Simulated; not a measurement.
**TiSe under changes of volume**

One of the cells (16.439 Å³/atom); the others are scaled copies at fixed shape and fractional positions:

```
CELL_PARAMETERS angstrom
3.20359 0.00000 0.00000
0.00000 3.20359 0.00000
0.00000 0.00000 3.20359
ATOMIC_POSITIONS crystal
Ti 0.00000 0.00000 0.00000
Se 0.50000 0.50000 0.50000
```

The cell was built by a generator and needn't be a form met in nature.

| Item | Value |
| --- | --- |
| Program | unnamed code |
| Functional | PBE |
| Potentials or basis | built-in PAW |
| Cutoff | 420 eV (not typed: the program's choice for these potentials) |
| k mesh | 8 × 8 × 8 |
| Occupations | fermi-dirac, width 0.05 eV |
| Spin | no spin polarisation |

```csv
volume (Å³/atom),energy over the lowest point (meV/atom),pressure (GPa)
15.453,23.54,8.2
15.782,10.01,5.1
16.110,2.37,2.4
16.439,0.00,-0.1
16.768,2.39,-2.3
17.097,?,?
17.426,19.62,-6.0
```

Q: What does the run at 17.097 Å³/atom give?

A: Energy over the lowest point 9.07 meV/atom; pressure -4.2 GPa.

Worked out: A Birch-Murnaghan fit of order 3 (a polynomial in V^(-2/3)) to the other rows has its minimum at 16.43 Å³/atom with B0 = V·E''(V) = 116 GPa and B' = 4.2. It gives 9.07 meV/atom at 17.097 Å³/atom, against the run's 9.07, and -dE/dV = -4.2 GPa, against -4.2.

Energies are extrapolated to zero smearing.

Cost: 7 timed runs behind this (PBE single point; inputs of 2 atoms) needed 0.91 to 1.3 s of wall time each (median 0.95 s), on one thread of Intel Xeon at 2.3 GHz. Launch command: `dft run input.yaml --threads 1 --pin off --max-ram 3584MiB --backend cpu --events-out ev --progress --plain --runs-dir out`. The hosts were shared, and the program was a development build.
